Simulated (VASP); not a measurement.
# Ta, density of states: which settings are enough?

Ta, Im-3m (no. 229), 1 atom in the cell. RevPBE; PAW potentials Ta_pv (PBE set). VASP 6.6.1.

Wanted: density of states by 0.5 eV bins within 4 %; centre of the states within 12 eV below the valence top within 0.01 eV; states at the Fermi level within 4 %.

What the run is for: density of states.

Caution: the series after EDIFF ran at its loose choice, so their scatter is partly unfinished convergence.

Centre of the states within 12 eV below the valence top: counted from the Fermi level.

POSCAR:
```
Ta
1.0
   -1.6512800000      1.6512800000      1.6512800000
    1.6512800000     -1.6512800000      1.6512800000
    1.6512800000      1.6512800000     -1.6512800000
Ta
1
Direct
    0.0000000000      0.0000000000      0.0000000000
```

The series start from Plane-wave cutoff (eV): 260; k-point mesh: 15 × 15 × 15; Energy points (NEDOS): 2001; Occupations for the DOS: ISMEAR=-5; Electronic threshold (eV): 1e-6; Precision mode (PREC): Accurate. Each series keeps the choices made before it, and each single choice may use up half of a tolerance. Times cover all steps of a run.

## Plane-wave cutoff (eV)

| Plane-wave cutoff (eV) | Density of states by 0.5 eV bins, largest deviation against the largest value | Centre of the states within 12 eV below the valence top (eV) | States at the Fermi level (states/eV/atom) |
|---|---|---|---|
| 180 | 1 % | -2.107 | 1.433 |
| 220 | 0.11 % | -2.101 | 1.445 |
| 260 | 0.24 % | -2.094 | 1.446 |
| 290 | 0.19 % | -2.093 | 1.446 |
| 360 | 0.036 % | -2.099 | 1.446 |
| 450 (reference) | 0 % | -2.099 | 1.445 |

Chosen: 360, the loosest value from which every tighter one stays within half of the tolerance.

## k-point mesh

| k-point mesh | Density of states by 0.5 eV bins, largest deviation against the largest value | Centre of the states within 12 eV below the valence top (eV) | States at the Fermi level (states/eV/atom) | Time (s) |
|---|---|---|---|---|
| 6 × 6 × 6 | 20 % | -2.033 | 2.686 | 18 |
| 8 × 8 × 8 | 13 % | -2.088 | 1.672 | 20 |
| 10 × 10 × 10 | 8.4 % | -2.101 | 1.506 | 20 |
| 13 × 13 × 13 | 4.9 % | -2.095 | 1.502 | 21 |
| 15 × 15 × 15 | 3.2 % | -2.099 | 1.446 | 30 |
| 18 × 18 × 18 | 2.5 % | -2.100 | 1.386 | 34 |
| 23 × 23 × 23 | 1.2 % | -2.101 | 1.327 | 48 |
| 27 × 27 × 27 (reference) | 0 % | -2.103 | 1.311 | 67 |

Chosen: 23 × 23 × 23.

## Energy points (NEDOS)

| Energy points (NEDOS) | Density of states by 0.5 eV bins, largest deviation against the largest value | Centre of the states within 12 eV below the valence top (eV) | States at the Fermi level (states/eV/atom) |
|---|---|---|---|
| 301 | 0.88 % | -2.103 | 1.333 |
| 501 | 0.68 % | -2.114 | 1.347 |
| 1001 | 0.2 % | -2.101 | 1.326 |
| 2001 | 0.047 % | -2.101 | 1.327 |
| 4001 (reference) | 0 % | -2.098 | 1.332 |

Chosen: 1001.

## Occupations for the DOS

| Occupations for the DOS | Density of states by 0.5 eV bins, largest deviation against the largest value | Centre of the states within 12 eV below the valence top (eV) | States at the Fermi level (states/eV/atom) |
|---|---|---|---|
| ISMEAR=-5 | 0 % | -2.101 | 1.326 |
| ISMEAR=-4 | 0 % | -2.101 | 1.326 |
| ISMEAR=0 SIGMA=0.05 | 4.9 % | -2.105 | 1.139 |
| ISMEAR=0 SIGMA=0.1 | 4.3 % | -2.108 | 1.225 |
| ISMEAR=-15 SIGMA=0.025 | 0.27 % | -2.102 | 1.326 |
| ISMEAR=1 SIGMA=0.1 | 5 % | -2.101 | 1.134 |

Chosen: ISMEAR=-4; it ran faster than the first row here, though the host's load varied.

## Electronic threshold (eV)

| Electronic threshold (eV) | Density of states by 0.5 eV bins, largest deviation against the largest value | Centre of the states within 12 eV below the valence top (eV) | States at the Fermi level (states/eV/atom) |
|---|---|---|---|
| 0.001 | 0.0052 % | -2.101 | 1.326 |
| 0.0001 | 0.0052 % | -2.101 | 1.326 |
| 1e-5 | 0.0052 % | -2.101 | 1.326 |
| 1e-6 (reference) | 0 % | -2.101 | 1.326 |

Chosen: 0.001.

## Precision mode (PREC)

| Precision mode (PREC) | Density of states by 0.5 eV bins, largest deviation against the largest value | Centre of the states within 12 eV below the valence top (eV) | States at the Fermi level (states/eV/atom) |
|---|---|---|---|
| Normal | 0.0052 % | -2.101 | 1.326 |
| Accurate (reference) | 0 % | -2.101 | 1.326 |

Chosen: Normal.

## All choices together

| Input | Density of states by 0.5 eV bins, largest deviation against the largest value | Centre of the states within 12 eV below the valence top (eV) | States at the Fermi level (states/eV/atom) |
|---|---|---|---|
| the program's defaults in the DOS step but for cutoff and precision (naive) | 31 % | -2.237 | 2.83 |
| chosen settings | 0.92 % | -2.101 | 1.326 |
| reference settings throughout | 0 % | -2.100 | 1.315 |

The tolerance is met.

## The input

INCAR.step1:
```
GGA      = RE             # functional
ISMEAR   = 1              # smearing method
SIGMA    = 0.1            # smearing width, eV
LWAVE    = F              # write WAVECAR
LCHARG   = T              # write CHGCAR
NBANDS   = 20             # bands
PREC     = Normal         # precision mode
LASPH    = T              # aspherical terms in the spheres
LREAL    = F              # projectors in reciprocal space
ALGO     = Normal         # electronic algorithm
EDIFF    = 0.001          # SCF threshold, eV
NELM     = 120            # most SCF steps
GGA_COMPAT= F            
ENCUT    = 360            # plane-wave cutoff, eV
LMAXMIX  = 4              # l up to which the mixer works
```

INCAR.step2, as INCAR.step1 but for:
```
- ISMEAR = 1
- SIGMA = 0.1
- LCHARG = T
+ ISMEAR = -4
+ LCHARG = F
+ NEDOS = 1001
+ LORBIT = 11
+ EMIN = -8.4868
+ EMAX = 13.5132
+ ICHARG = 11
```

KPOINTS.step1:
```
k-points
0
Gamma
  13 13 13
```

KPOINTS.step2:
```
Automatic mesh
0
Gamma
  23 23 23
  0 0 0
```

Commands (each step's output is kept before the next begins):
```
cat potpaw_PBE.64/Ta_pv/POTCAR > POTCAR
cp INCAR.step1 INCAR
cp KPOINTS.step1 KPOINTS
mpirun -np 1 vasp_std > vasp.out
cp INCAR.step2 INCAR
cp KPOINTS.step2 KPOINTS
mpirun -np 1 vasp_std > vasp.out
```

Limits: Spin-orbit coupling is off, though it shifts bands of the heavy elements by a tenth of an eV or more.

The chosen input took VASP 6.6.1 37 s on 1 core (AMD EPYC 9R45 (Zen 5)), a shared host.

## An input that fails: tetrahedra on too few k points

VASP's message: IBZKPT: tetrahedron method fails for NKPT<4. NKPT = 1.

k mesh: 15 × 15 × 15 becomes 1 × 1 × 1.

Changes against the starting input:
```
(step 2)
- NELM = 120
+ NELM = 67
```
